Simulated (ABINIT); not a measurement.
Runs of ABINIT 10.8.3 (patched build) on AlCl2. It takes space group C2/m (No. 12, monoclinic). Conventional cell: a = 7.258 Å, b = 3.549 Å, c = 6.306 Å, α = 90.00°, β = 96.41°, γ = 90.00°. Al (site symmetry 2/m) has 4 Cl at 2.47 Å as nearest neighbours. Around Cl (site symmetry m) lie 2 Al at 2.47 Å. The cell was built by a generator and needn't be a form met in nature.

```tsv
task	level	potentials or basis	k mesh	cutoff (eV)	electron-positron correlation	fine-grid cutoff	bands in the sums	broadening (eV)	scissor shift (eV)	gap on the mesh (eV)	pressure (GPa)	largest force (eV/Å)
single point	PBE	PseudoDojo NC SR PBE v0.5 stringent	6 × 6 × 4	680	-	-	-	-	-	none	0.3	0.21
positron lifetime	LDA	JTH PAW LDA v2.0	6 × 6 × 4	680	Boronski-Nieminen GGA	1278.94 eV	-	-	-	none	(a)	0.30
optical spectrum	PBE	PseudoDojo NC SR PBE v0.4.1 standard	8 × 8 × 6	599	-	-	20	0.2	0	none	0.1	0.22
optical spectrum	PBE	PseudoDojo NC SR PBE v0.5 stringent	8 × 8 × 6	680	-	-	16	0.2	0	none	0.3	0.22
single point	PBE	PseudoDojo NC SR PBE v0.4.1 standard	6 × 6 × 4	599	-	-	-	-	-	none	0.1	0.21
```

Alike in all rows: no spin polarisation; cell as given; smearing fermi-dirac 0.05 eV.

Estimate the missing entries.

(a) -2.4.

Caveats: an odd number of electrons without spin polarisation forces a metal; a magnetic or distorted state may lie lower; this functional lacks dispersion, which binds the layers, so the pressure and a relaxed spacing across them are unreliable (some runs); the cutoff is short for stress, so the pressure is rough (some runs); the intraband (Drude) term is left out (some runs); spectra need much finer meshes, so this one isn't converged (some runs); independent-particle spectra lack excitons (some runs).

A gap of «none» marks a metal or a gap under the smearing width.

Run times: 5 timed runs behind this (inputs of 3 atoms) took 64 s to 6.9 min of wall time each (median 82 s), on one thread of various Arm Neoverse and Intel Xeon processors. The hosts were shared with other jobs, which can slow a run.
